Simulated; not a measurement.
Li3ClO (antiperovskite) at its r2SCAN geometry, run at 3 levels of theory. No spin polarisation and no zero-point or thermal motion; the cell was built from a prototype and may be hypothetical.

The LDA input:
```yaml
crystal:
  lattice:
    - [3.8490018754, 0.0, 0.0]
    - [0.0, 3.8490018754, 0.0]
    - [0.0, 0.0, 3.8490018754]
  atoms:
    - { symbol: Cl, position: [0.0, 0.0, 0.0] }
    - { symbol: O, position: [0.5, 0.5, 0.5] }
    - { symbol: Li, position: [0.5, 0.5, 0.0] }
    - { symbol: Li, position: [0.5, 0.0, 0.5] }
    - { symbol: Li, position: [0.0, 0.5, 0.5] }
kpoints:
  mp_grid: { grid: [6, 6, 6] }
  band_path:
    path:
      - [0.0, 0.0, 0.0]
      - [0.0, 0.5, 0.0]
      - [0.5, 0.5, 0.0]
      - [0.5, 0.5, 0.5]
      - [0.0, 0.5, 0.5]
    npoints: 1
hamiltonian:
  xc: lda
scf:
  occupations: { method: fixed }
  n_extra_bands: 5
output:
  forces: true
  stress: true
  eigenvalues: true
```

Main results, then, where recorded, the levels near the gap in eV from the Fermi energy (columns number the bands from 0), one row a point of the path (Γ, X, M, R, M):
```
Crystal: 5 atoms, lattice volume = 57.022 Å³
Symmetry: 48 space group operations
Space group: Pm-3m (ITA 221)
```
```
Basis set: ecut = 420 eV, 1141 PW (Γ)
k-points: 20 of 216
SCF converged after 6 iterations
Free energy (F): -2211.247099 eV
Fermi energy:    3.053646 eV
--- Stress (GPa, compression-positive) ---
       -3.444347       0.000000       0.000000
        0.000000      -3.444347       0.000000
        0.000000       0.000000      -3.444347
  P = ⅓ Tr σ = -3.4443 GPa (-34.443 kbar)
```
```tsv
band_7	band_8	band_9	band_10	band_11	band_12	band_13
-3.070	-0.547	-0.547	-0.547	4.863	6.875	6.875
-2.366	-1.226	-1.226	-1.052	6.297	6.491	8.826
-2.133	-1.005	0.000	0.000	4.644	6.767	7.728
-3.692	-0.781	-0.781	-0.781	8.729	8.729	8.729
-2.133	-1.005	0.000	0.000	4.644	6.767	7.728
```

With LDA the gap is 4.64 eV and direct, at M.

HSE06. Against the first input these blocks differ (the band path and keys that only write files left aside):
```yaml
kpoints:
  mp_grid: { grid: [4, 4, 4] }
hamiltonian:
  xc: hse06
```

```
Basis set: ecut = 420 eV, 1141 PW (Γ)
k-points: 10 of 64
Exchange kernel: α = 0.2500, screened, ω = 0.2079 Å⁻¹, Wigner–Seitz truncation, v(0) = 1030.9009 eV·Å³, q-mesh 4×4×4
hybrid outer 1: dexx = +5.008e-3 eV, tail = 1.40e-5 eV
hybrid outer 2: dexx = +1.103e-7 eV, tail = 2.64e-9 eV, Δε = 1.85e-3 eV
hybrid SCF converged: 2 outer / 10 inner (+2 warm-up)
Free energy (F): -2268.418207 eV
Fermi energy:    2.254701 eV
--- Stress (GPa, compression-positive) ---
       -0.123222       0.000000       0.000000
        0.000000      -0.123222       0.000000
        0.000000       0.000000      -0.123222
  P = ⅓ Tr σ = -0.1232 GPa (-1.232 kbar)
```
```tsv
band_7	band_8	band_9	band_10	band_11	band_12	band_13
-3.138	-0.541	-0.541	-0.541	6.596	8.562	8.562
-2.383	-1.265	-1.265	-1.063	8.049	8.312	10.768
-2.155	-1.059	0.000	0.000	6.431	8.520	9.592
-3.724	-0.836	-0.836	-0.836	10.618	10.618	10.618
-2.155	-1.059	0.000	0.000	6.431	8.520	9.592
```

With HSE06 the gap is 6.43 eV and direct, at M. The mean stress, -0.1 GPa, is small, and the program warns that its thresholds are loose for a hybrid's stress.

DDH-PBE0. Against the first input these blocks differ (the band path and keys that only write files left aside):
```yaml
crystal:
  host: atoms
kpoints:
  mp_grid: { grid: [4, 4, 4] }
hamiltonian:
  xc:
    exchange: pbe
    correlation: pbe
    exx: { coeff: inverse_dielectric }
```

```
ε∞ on k-mesh 4×4×4 of a primitive cell: xx 3.1714, yy 3.1714, zz 3.1714; 3/Tr ε∞, of that cell with its empty space = 0.31532050221970126
Basis set: ecut = 420 eV, 1141 PW (Γ)
k-points: 10 of 64
hybrid outer 1: dexx = +1.309e-2 eV, tail = 2.80e-5 eV
hybrid outer 2: dexx = +3.888e-7 eV, tail = 1.40e-8 eV, Δε = 2.79e-3 eV
hybrid SCF converged: 2 outer / 11 inner (+2 warm-up)
Free energy (F): -2269.157846 eV
Fermi energy:    1.447695 eV
--- Stress (GPa, compression-positive) ---
       -0.600940       0.000000       0.000000
        0.000000      -0.600940       0.000000
        0.000000       0.000000      -0.600940
  P = ⅓ Tr σ = -0.6009 GPa (-6.009 kbar)
```
```tsv
band_7	band_8	band_9	band_10	band_11	band_12	band_13
-3.171	-0.544	-0.544	-0.544	7.936	9.913	9.913
-2.368	-1.316	-1.316	-1.105	9.402	9.692	12.205
-2.131	-1.105	0.000	0.000	7.768	9.903	10.988
-3.753	-0.880	-0.880	-0.880	12.045	12.045	12.045
-2.131	-1.105	0.000	0.000	7.768	9.903	10.988
```

With DDH-PBE0 the gap is 7.77 eV and direct, at M. At this geometry DDH-PBE0 finds -0.6 GPa, compression counted positive: its own equilibrium volume is smaller. The stress of a hybrid is loosely converged here.

The hybrids run on coarser meshes, which limits their stresses and small splittings of levels.

Totals of different functionals can't be compared.

The meshes of the hybrids are coarse, so their gaps aren't converged to the digits shown.

Run times: 7 timed runs behind this (inputs of 5 atoms) needed 0.65 to 18 s of wall time each (median 4.4 s), on 4 threads of Intel Xeon Platinum 8259CL (Skylake/Cascade Lake). For example: LDA single point, 0.65 s; PBE band structure, 0.91 s; PBE relaxation, 4.2 s; r2SCAN relaxation, 4.4 s; HSE06 single point, 16 s. Launch command: `dft run input.yaml --threads 4 --pin off --max-ram 7372MiB --backend cpu --events-out ev --progress --plain --runs-dir out`. This isn't a like-for-like benchmark. The machines were shared with other jobs. The program was a development build.
